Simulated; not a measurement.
The calculation used DFT PBE, scalar-relativistic, plane waves, PAW. Cutoff 420 eV, Γ-centred meshes of about 0.25 Å⁻¹ or finer for metals and 0.3 Å⁻¹ for insulators (2π included), Gaussian smearing. No spin polarisation.

Relaxed forms of BeCd₂S₃:

Cell 1. Space group Imm2 (No. 44), orthorhombic, a = 3.869 Å, b = 11.762 Å, c = 5.672 Å. Be has 2 S at 2.10 Å and 2 S at 2.24 Å; around Cd lie 4 S at 2.54–2.56 Å; around S on a site of symmetry mm2 lie 2 Be at 2.24 Å and 2 Cd at 2.55 Å; S on a site of symmetry m has 1 Be at 2.10 Å and 3 Cd at 2.54–2.56 Å.

Cell 2. Space group Cmc2_1 (No. 36), orthorhombic, a = 11.813 Å, b = 6.832 Å, c = 6.353 Å. Be is surrounded by 4 S at 2.12–2.17 Å; Cd has 4 S at 2.56 Å; S on a site of symmetry 1 has 1 Be at 2.12 Å and 3 Cd at 2.56 Å; S on a site of symmetry m is surrounded by 2 Be at 2.13–2.17 Å and 2 Cd at 2.56 Å.

Q: Order them by Kohn–Sham gap, widest first, and say which is lowest in energy.

A: Gaps on the mesh: 1.97 eV for cell 2, 1.67 eV for cell 1. Lowest in energy is cell 2; cell 1 lies 29 meV/atom higher. The lowest form also has the widest gap. Counting S atoms around Be and Cd (those within 1.25 times the shortest such distance or 1.15 times the sum of covalent radii): cell 1 (Imm2, 21.5 Å³/atom) has Be 4, Cd 4; cell 2 (Cmc2_1, 21.4 Å³/atom) has Be 4, Cd 4.

Gaps are read on each cell's k mesh and can be smaller between its points; Kohn–Sham gaps at this level usually fall short of measured ones. With atoms moved at random, cell 1 and cell 2 came back. Some types were kept out of the candidates beforehand, so the set may lack a known form.

Wall times, where recorded: PBE cell relaxation (2 runs, 6 to 12 atoms), 2.5 to 4.8 min each on one thread; PBE phonon run, 16 min on 3 threads. They ran on Intel Xeon at 2.7 GHz. Launch command of the longest: `dft run input.yaml --threads 3 --pin off --max-ram 7680MiB --backend cpu --events-out ev --progress --plain --runs-dir out`. This isn't a like-for-like benchmark. The hosts were shared with other jobs. The program was a development build.
